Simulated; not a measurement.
# Trial structures of NaGeBr₃

NaGeBr₃ was placed in 6 structures, borrowed from other compounds or built from prototypes, and relaxed with PBEsol and then r2SCAN+rVV10 in a plane-wave code, symmetry kept. Energies are static, from a final single point; gaps are the least over its mesh and special points. Simulated, non-magnetic, generated structures, which need not be known phases.

```json
{"start": "NaNbO3 type (No. 148)", "ends in": "R-3", "volume (Å³/atom)": "30.32", "energy, r2SCAN+rVV10 (meV/atom)": "8", "gap, r2SCAN+rVV10 (eV)": "3.44", "shaken (PBEsol)": "not tested"}
{"start": "NaNbO3 type (No. 161)", "ends in": "R3c", "volume (Å³/atom)": "29.59", "energy, r2SCAN+rVV10 (meV/atom)": "0", "gap, r2SCAN+rVV10 (eV)": "2.31", "shaken (PBEsol)": "not tested"}
{"start": "cubic perovskite", "ends in": "Pm-3m", "volume (Å³/atom)": "32.13", "energy, r2SCAN+rVV10 (meV/atom)": "154", "gap, r2SCAN+rVV10 (eV)": "0.40", "shaken (PBEsol)": "falls 70 meV"}
{"start": "BiSbTe3 type (No. 160)", "ends in": "R3m", "volume (Å³/atom)": "28.00", "energy, r2SCAN+rVV10 (meV/atom)": "119", "gap, r2SCAN+rVV10 (eV)": "1.29", "shaken (PBEsol)": "not tested"}
{"start": "KZnF3 type (No. 221)", "ends in": "Pm-3m", "volume (Å³/atom)": "32.13", "energy, r2SCAN+rVV10 (meV/atom)": "154", "gap, r2SCAN+rVV10 (eV)": "0.40", "shaken (PBEsol)": "falls 70 meV"}
{"start": "CsInF3 type (No. 225)", "ends in": "Pm-3m", "volume (Å³/atom)": "31.74", "energy, r2SCAN+rVV10 (meV/atom)": "151", "gap, r2SCAN+rVV10 (eV)": "0.33", "shaken (PBEsol)": "not tested"}
```
Energies count from the lowest cell; the last column tells what a randomly displaced small cell does when relaxed without symmetry, which tests only the distortions that fit it.

The two lowest cells, from NaNbO3 type (No. 161) and NaNbO3 type (No. 148), differ by 8 meV an atom, too little for a functional to decide. Other structures, not tried here, could lie lower.

The start from cubic perovskite relaxes into the same structure as KZnF3 type (No. 221). The cells shaken are PBEsol's, whose volumes can differ from those tabled by ten per cent. The falls are PBEsol's, in meV an atom on the shaken cell's own mesh; a cell that falls isn't a minimum, and its place in the table may change once it distorts.

The cells in order of energy (the first three):
- NaNbO3 type (No. 161): R3c, 29.59 Å³ an atom. Around Na lie 6 Br at 2.94–2.99 Å; around Ge lie 6 Br at 2.57–3.18 Å; around Br lie 2 Ge at 2.57–3.18 Å and 2 Na at 2.94–2.99 Å.
- NaNbO3 type (No. 148): R-3, 30.32 Å³ an atom. Na is surrounded by 6 Br at 2.88–3.03 Å; Ge is surrounded by 6 Br at 2.62–3.10 Å; Br is surrounded by 2 Ge at 2.62–3.10 Å and 2 Na at 2.88–3.03 Å.
- BiSbTe3 type (No. 160): R3m, 28.00 Å³ an atom. Ge has 6 Br at 2.79–2.93 Å; Na has 6 Br at 2.70–3.27 Å; Br has 3 Ge at 2.93 Å and 3 Na at 3.27 Å; Br has 3 Na at 2.70 Å; Br has 3 Ge at 2.79 Å.

The lowest symmetric cell:
```
CELL_PARAMETERS angstrom
3.52572 2.03558 6.87183
-3.52572 2.03558 6.87183
0.00000 -4.07115 6.87183
ATOMIC_POSITIONS crystal
Na 0.68777 0.68777 0.68777
Na 0.18777 0.18777 0.18777
Ge 0.99207 0.99207 0.99207
Ge 0.49207 0.49207 0.49207
Br 0.75513 0.41509 0.12144
Br 0.12144 0.75513 0.41509
Br 0.41509 0.12144 0.75513
Br 0.91509 0.25513 0.62144
Br 0.25513 0.62144 0.91509
Br 0.62144 0.91509 0.25513
```

Spin-orbit coupling is left out.

Wall time of the runs with 5 to 10 atoms in the input: r2SCAN+rVV10 single point (6 runs), 19 to 79 s each; PBEsol relaxation (8 runs), 16 s to 9.6 min each; r2SCAN+rVV10 relaxation (6 runs), 38 s to 4.9 min each. They ran on 2 to 4 threads of various Arm Neoverse and Intel Xeon processors. Launch command of the longest: `dft run input.yaml --threads 2 --pin off --max-ram 2211MiB --backend cpu --events-out ev --progress --plain --runs-dir out`. This isn't a like-for-like benchmark. The hosts were shared, so the times are rough. The program was a development build.
